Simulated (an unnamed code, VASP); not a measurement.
Two plane-wave programs on BaH4

```xyz
5
Lattice="-2.0034 2.0034 5.0534 2.0034 -2.0034 5.0534 2.0034 2.0034 -5.0534" Properties=species:S:1:pos:R:3 pbc="T T T"
Ba    0.0000    0.0000    0.0000
H     2.0034    0.0000    2.5267
H     0.0000    2.0034    2.5267
H     0.0000    0.0000    3.8705
H     0.0000    0.0000    6.2363
```

Change from the starting cell: species swapped into the SrAl4 type (I4/mmm, No. 139).

Alike in both runs: task relaxation of cell and atoms; functional PBE; k mesh 6 × 6 × 6; occupations gaussian, width 0.1 eV; no spin polarisation.

```csv
,VASP,unnamed code
version,VASP 6.6.1,unnamed code
potentials or method,"VASP PAW PBE potentials, release 64 (Ba_sv, H)","scalar-relativistic, plane waves, PAW"
plane-wave cutoff (eV),600,420
valence electrons in the cell,14,14
```

|  | VASP | unnamed code | unnamed code less VASP |
| --- | --- | --- | --- |
| gap on the k mesh at the Fermi level, each at its own relaxed structure (eV) | 2.23 | 2.37 | +0.132 |
| relaxed volume (Å³/atom) | 13.05 | 12.81 | -0.243 |
| relaxed cell length with the largest relative difference (Å) | 4.595 | 4.574 | -0.0213 |
| energy change over the relaxation (meV/atom) | -898 | -903 | -4.7 |

Caveats: the volume moved by over 15 % (VASP); spin-orbit coupling is left out, which moves the levels of the heavy elements. A k mesh can miss the band edges.

Cost of the runs:

- unnamed code: 24 s of wall time on 1 thread of an Intel Xeon Platinum 8488C (Sapphire Rapids), started by `dft run input.yaml --threads 1 --pin off --max-ram 2048MiB --backend cpu --events-out ev --progress --plain --runs-dir out`.

Each time is that of a single run on a host shared with other jobs, which can slow it. The unnamed code's time covers its whole relaxation, of 14 steps. The unnamed code was a development build.
